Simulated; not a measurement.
Theory: DFT PBE, scalar-relativistic, plane waves, PAW. Settings: cutoff 420 eV, Γ-centred meshes spaced at most about 0.3 Å⁻¹, and about 0.25 Å⁻¹ or finer for metals (2π included), Gaussian smearing. No spin polarisation.

Temperature and zero-point effects are left out.

Two forms of ScW were relaxed alike.

A. Space group P4/nmm (No. 129), tetragonal, a = 3.239 Å, c = 7.581 Å. Sc has 4 W at 2.90 Å, 1 W at 3.18 Å, 4 Sc at 3.24 Å and 4 Sc at 3.48 Å; W has 4 W at 2.69 Å, 4 Sc at 2.90 Å, 1 Sc at 3.18 Å and 4 W at 3.24 Å.

B. Space group P4/mmm (No. 123), tetragonal, a = 2.785 Å, c = 4.754 Å. Sc has 4 Sc at 2.78 Å and 8 W at 3.09 Å; around W lie 4 W at 2.78 Å and 8 Sc at 3.09 Å.

Task: Which form is favoured at zero pressure, and by what margin per atom?

Result: A is lower, by 231 meV/atom. A has space group P4/nmm (No. 129), 19.9 Å³/atom and no gap on its mesh; B has the CuAu (L1_0) type, space group P4/mmm (No. 123), 18.4 Å³/atom and no gap. Counting all near atoms (those within 1.25 times the shortest distance at each site; a plus sign parts nearer from farther groups), A has Sc 13, W 13 and B has Sc 4+8, W 4+8. The lower one is the more open, so pressure narrows the difference. Even the lower one lies +0.11 eV/atom against the reference forms of the elements (uncorrected), so neither is stable at this level. Both come from invented guesses. The lowest form computed isn't among them: it has space group P4/nmm (No. 129), 20.0 Å³/atom and lies 16 meV/atom below the best shown.

These runs have no spin–orbit coupling, which can matter for W. Cells relaxed within their symmetry can be saddle points. Some candidate types were left out of the draw beforehand, so a known form may be missing.
